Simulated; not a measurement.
input.yaml

```yaml
crystal:
  lattice:
    - [0.0, 2.8360149697, 2.8360149697]
    - [2.8360149697, 0.0, 2.8360149697]
    - [2.8360149697, 2.8360149697, 0.0]
  atoms:
    - { symbol: Ge, position: [0.5, 0.5, 0.5] }
    - { symbol: Ge, position: [0.75, 0.75, 0.75] }
hamiltonian:
  xc: r2scanh
  pseudopotentials:
    kind: paw
    paw:
      Ge: "pseudopotentials/Ge.paw"
basis:
  ecutwfc: 500
  fft_grid_basis: typed
kpoints:
  mp_grid: { grid: [5, 5, 5], shift: [0, 0, 0] }
magnetization:
  spin_polarized: false
scf:
  occupations: { method: fermi_dirac, width: 0.1 }
```

Output

```
Engine: dft, x86_64-unknown-linux-gnu
Pseudopotentials: kind: paw
Pseudopotential: Ge, paw, valence charge 14, recommended cutoff 500 eV (meta_gga) 
Functional definition: r2SCANh
  parameter a = 0.1
  parameter k0 = 0.174
  parameter k1 = 0.065
  parameter a1 = 4.9479
  exchange = (1 - a)*r2scan_x(k0 = k0, k1 = k1, a1 = a1) + a*exact_x
  correlation = r2scan_c
Crystal: 2 atoms, lattice volume = 45.620 Å³
Basis set: ecut = 500 eV, 1139 PW (Γ), exchange–correlation on 120×120×120 points (64 copies of the dense FFT grid, shifted against one another)
Bands: 18, of which v1, the nominal top of the filled ones, is band 14 counted from 1 (13 counted from 0)
Symmetry: 48 space group operations
Space group: Fd-3m (ITA 227), of the structure as read, at distance tolerance 3.6e-5 Å
k-points: 10 of 125
Non-local potential: Ge, projectors of the file, l = 0: 2, l = 1: 2, l = 2: 3, l = 3: 1
PAW form: soft (Blöchl's): semilocal exchange-correlation on the pseudo side does not see the compensation charge
PAW frozen core: Ge, regenerated for the run's functional, and the local potential with it (the file was generated under x = pbe(κ = 0.804, μ = 0.2195149727645171), c = pbe(β = 0.06672455060314922))
PAW one-centre angular grid: Ge, 590 points (default); XC on 160 Gauss nodes
Initial density: superposition of atomic densities (neutral atoms: chi_scale 0, normalization atom), corrected by the library's trained network
Initial wavefunctions: pseudopotential atomic-orbital guess
Functional: x = r2scan, c = r2scan; τ floored in thin density (d = 2e-4 eV/Å³), warm-up for x = 0.9 r2scan + 0.1 exact, c = r2scan; τ floored in thin density (d = 2e-4 eV/Å³)
SCF iter   1: F=—  HF=-8605.712372 eV  |F-HF|=—  |Δ(HF+E_count)|=         —  Δρ=6.77e-3  dr2=6.68e-3  dr2_τ=4.74e-3  ethr=1.77e-3  ⟨swp⟩=5.8  Hψ=672  notcnv=0
iter 2 solved again at ethr=2.00e-6 eV; its pass at ethr=2.39e-5 eV (dr2=5.59e-4 eV) is discarded
SCF iter   2: F=—  HF=-8605.723303 eV  |F-HF|=—  |Δ(HF+E_count)|=   1.09e-2  Δρ=1.86e-3  dr2=5.64e-4  dr2_τ=1.65e-5  ethr=2.00e-6  ⟨swp⟩=2.0  Hψ=855  notcnv=0
SCF iter   3: F=—  HF=-8605.723482 eV  |F-HF|=—  |Δ(HF+E_count)|=   1.79e-4  Δρ=1.15e-3  dr2=1.78e-4  dr2_τ=2.77e-6  ethr=2.00e-6  ⟨swp⟩=3.0  Hψ=345  notcnv=0
SCF iter   4: F=—  HF=-8605.723552 eV  |F-HF|=—  |Δ(HF+E_count)|=   6.99e-5  Δρ=1.15e-4  dr2=1.97e-6  dr2_τ=2.72e-8  ethr=6.35e-7  ⟨swp⟩=3.0  Hψ=340  notcnv=0
SCF iter   5: F=—  HF=-8605.723554 eV  |F-HF|=—  |Δ(HF+E_count)|=   1.51e-6  Δρ=4.94e-5  dr2=6.01e-7  dr2_τ=5.03e-9  ethr=7.02e-9  ⟨swp⟩=4.0  Hψ=504  notcnv=0
SCF iter   6: F=—  HF=-8605.723554 eV  |F-HF|=—  |Δ(HF+E_count)|=   1.87e-7  Δρ=6.65e-6  dr2=6.75e-9  dr2_τ=1.69e-9  ethr=2.14e-9  ⟨swp⟩=3.0  Hψ=468  notcnv=0
SCF iter   7: F=—  HF=-8605.723554 eV  |F-HF|=—  |Δ(HF+E_count)|=   2.60e-8  Δρ=4.47e-6  dr2=3.08e-9  dr2_τ=1.86e-10  ethr=2.41e-11  ⟨swp⟩=3.1  Hψ=469  notcnv=0
SCF iter   8: F=—  HF=-8605.723554 eV  |F-HF|=—  |Δ(HF+E_count)|=   1.29e-8  Δρ=1.03e-6  dr2=1.63e-10  dr2_τ=6.74e-12  ethr=1.10e-11  ⟨swp⟩=4.0  Hψ=525  notcnv=0
SCF iter   9: F=-8605.723554 eV  HF=-8605.723554 eV  |F-HF|=1.18e-10  |Δ(HF+E_count)|=  4.47e-10  Δρ=3.65e-7  dr2=2.41e-11  dr2_τ=6.76e-13  ethr=1.00e-12  ⟨swp⟩=3.0  Hψ=425  notcnv=0
SCF 1 converged in 9 iterations: F = -8605.723554 eV  dr2 = 2.41e-11
Initial density: handed on by an earlier stage of this run
Initial wavefunctions: those handed on with the density
Functional: x = 0.9 r2scan + 0.1 exact, c = r2scan; τ floored in thin density (d = 2e-4 eV/Å³)
Frozen-core exchange: fock
iter 1 solved again at ethr=5.04e-6 eV; its pass at ethr=1.00e-1 eV (dr2=1.41e-3 eV) is discarded
SCF iter   1: F=—  HF=-8604.953027 eV  |F-HF|=—  |Δ(HF+E_count)|=         —  Δρ=3.81e-3  dr2=2.19e-3  dr2_τ=2.47e-5  ethr=5.04e-6  ⟨swp⟩=4.7  Hψ=1039  notcnv=0
SCF iter   2: F=—  HF=-8604.951787 eV  |F-HF|=—  |Δ(HF+E_count)|=   1.24e-3  Δρ=1.11e-3  dr2=2.02e-4  dr2_τ=3.17e-6  ethr=5.04e-6  ⟨swp⟩=3.0  Hψ=466  notcnv=0
SCF iter   3: F=—  HF=-8604.952468 eV  |F-HF|=—  |Δ(HF+E_count)|=   6.81e-4  Δρ=7.89e-4  dr2=7.94e-5  dr2_τ=7.64e-7  ethr=6.08e-7  ⟨swp⟩=3.1  Hψ=441  notcnv=0
SCF iter   4: F=—  HF=-8604.952485 eV  |F-HF|=—  |Δ(HF+E_count)|=   1.73e-5  Δρ=3.25e-4  dr2=1.45e-5  dr2_τ=1.42e-7  ethr=2.79e-7  ⟨swp⟩=2.0  Hψ=323  notcnv=0
SCF iter   5: F=-8604.952490 eV  HF=-8604.952490 eV  |F-HF|=1.27e-8  |Δ(HF+E_count)|=   5.11e-6  Δρ=9.86e-6  dr2=2.57e-7  dr2_τ=6.71e-10  ethr=4.76e-8  ⟨swp⟩=3.1  Hψ=388  notcnv=0
SCF 2 stopped early in 5 iterations: F = -8604.952490 eV  dr2 = 2.57e-7
hybrid outer 1: dexx = +6.331e-4 eV, tail = 1.51e-6 eV
Frozen-core exchange: fock
SCF iter   1: F=—  HF=-8604.952507 eV  |F-HF|=—  |Δ(HF+E_count)|=         —  Δρ=2.63e-5  dr2=1.19e-7  dr2_τ=1.04e-9  ethr=2.70e-8  ⟨swp⟩=5.2  Hψ=481  notcnv=0
iter 2 solved again at ethr=2.87e-11 eV; its pass at ethr=4.14e-10 eV (dr2=8.05e-9 eV) is discarded
SCF iter   2: F=-8604.952507 eV  HF=-8604.952507 eV  |F-HF|=3.11e-9  |Δ(HF+E_count)|=   1.26e-8  Δρ=5.19e-6  dr2=1.21e-8  dr2_τ=7.60e-11  ethr=2.87e-11  ⟨swp⟩=2.0  Hψ=829  notcnv=0
SCF 3 converged in 2 iterations: F = -8604.952507 eV  dr2 = 1.21e-8
hybrid outer 2: dexx = +5.347e-8 eV, tail = 2.71e-8 eV, Δε = 3.07e-3 eV (about 4.19e-4 eV left of the loop's levels)
hybrid SCF converged: 2 outer / 7 inner (+9 warm-up), last move |dexx| = 5.35e-8 eV, tail = 2.71e-8 eV
Stability not checked: this state was not tested for a lower state beside it, because the functional holds exact exchange (a hybrid, or Hartree-Fock), whose exchange loop this test does not read (fock_operator; see scf.lower_state_search)
Free energy (F): -8604.952507 eV
Frozen-core exchange: fock
Harris-Foulkes:  -8604.952507 eV  (|F-HF|=3.11e-9)
Internal energy: -8604.951590 eV  (E = F + TS)
E sigma→0 (E₀):  -8604.952049 eV
Entropy (-TS):   -0.000918 eV (-0.459 meV/atom)
Fermi energy:    8.489027 eV
--- Per-component energies (eV) ---
  E_band       = -352.232663
  E_kinetic    = 221.619933
  E_local      = -4957.323851  (includes V_loc(G=0)·N_el)
  E_nonlocal   = 841.085003
  E_hartree    = 2178.856394
  E_xc         = -125.758569
  E_vxc        = -122.807742  (∫ρ·V_xc dr)
  E_exx        = -48.232957  (= α·E_x^exact, valence–valence)
  E_paw        = -4032.596166  (= ΣΔE_a)
  E_vpaw       = -602.584221  (= ΣTr[D̂ρ^β])
  E_aug_tail   = 0.000038  (compensation charges beyond the density's cutoff)
  E_vtau       = 6.527610  (kinetic-family band-sum trace: ∫τ·v_τ [+ j·A + Jᵃ·Aᵃ] dr)
  E_ewald      = -2680.402722
  E_core_change = -2.198692  (= ΣΔE_core)
  E_smearing   = -0.000918  (= −TS)
  E_closure    = -0.000000  (closes the sum)
  Σ components = -8604.952507   (vs F -8604.952507, Δ=-1.82e-12)
--- Band table (eV; the first three rows and the last of 10) ---
  k-point 0: bands = ["-18.5705", "-18.5705", "-18.5705", "-18.5318", "-18.5318", "-18.3189", "-18.3189", "-18.3189", "-18.2994", "-18.2994", "-5.6574", "8.0813", "8.0813", "8.0813", "8.9233", "11.2772"]
  k-point 1: bands = ["-18.5855", "-18.5855", "-18.5645", "-18.5090", "-18.5090", "-18.3372", "-18.3372", "-18.3258", "-18.2853", "-18.2853", "-5.1379", "4.1067", "7.3608", "7.3608", "9.6380", "12.2141"]
  k-point 2: bands = ["-18.5949", "-18.5949", "-18.5546", "-18.4905", "-18.4905", "-18.3484", "-18.3484", "-18.3371", "-18.2772", "-18.2772", "-3.8061", "0.6296", "6.6493", "6.6493", "9.0324", "12.6023"]
  k-point 9: bands = ["-18.6183", "-18.6131", "-18.5086", "-18.4526", "-18.4428", "-18.4176", "-18.3857", "-18.3610", "-18.2560", "-18.2514", "-2.5117", "-0.1495", "3.7378", "4.7708", "12.2021", "12.4824"]
  guard bands above this table: 2 of the run's 18 bands. The solve was not asked for them (output.publish_guard_bands: true or output.eigenvalues: true publishes all)
```

The run behind this (2 atoms in its input) took 5.6 s on 4 threads (processor not recorded). The program was a development build.
